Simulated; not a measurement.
What DFT gives for Ba$_{2}$YOsO$_{6}$

```
Os Y Ba O
1.0
     0.00000    4.19202    4.19202
     4.19202    0.00000    4.19202
     4.19202    4.19202    0.00000
Os Y Ba O
1 1 2 6
Direct
  0.00000 0.00000 0.00000
  0.50000 0.50000 0.50000
  0.25000 0.25000 0.25000
  0.75000 0.75000 0.75000
  0.76598 0.23402 0.23402
  0.23402 0.76598 0.76598
  0.23402 0.76598 0.23402
  0.76598 0.23402 0.76598
  0.23402 0.23402 0.76598
  0.76598 0.76598 0.23402
```

Method: PBE, collinear spin; PAW, plane waves to 420 eV, 5×5×5 Γ-centred mesh, fermi-dirac occupations (width 0.1 eV), atoms fixed.

Magnetic state (reached from a saved solution, and it need not be the lowest): Os1 up.

- Forces: The largest is on O7 (and as large on other atoms): 0.36 eV/Å, components (0.00, 0.36, 0.00). It makes 180° with the line to a nearest neighbour, Os1 at 1.96 Å, pointing away from it.
- Moments: Os1 +1.75 μB of spin moment in Bader basins; net size 2.69 μB a cell.
- Contacts: Os–O at 1.96 Å: least valence density 0.96 e/Å³ and ELF 0.27 there. Y–O at 2.23 Å: least valence density 0.45 e/Å³ and ELF 0.14 there. Ba–O at 2.97 Å: least valence density 0.13 e/Å³ and ELF 0.07 there. Both are smooth PAW fields, read partly inside the augmentation spheres.
- Stress: The pressure is 2.4 GPa (compression positive), so with the atoms held at these fractions the cell would first expand.
- At the Fermi level: It is a metal, with about 2 states/eV a cell as the mean within 0.25 eV of the Fermi level, mostly Os d (53 %) and O p (38 %).

Origin: a known structure type with other elements, at an estimated volume, so it need not be a known compound.

Timing: the run behind this (10 atoms in its input) took 49 s (wall time) on 2 threads (processor not recorded). The program was a development build.
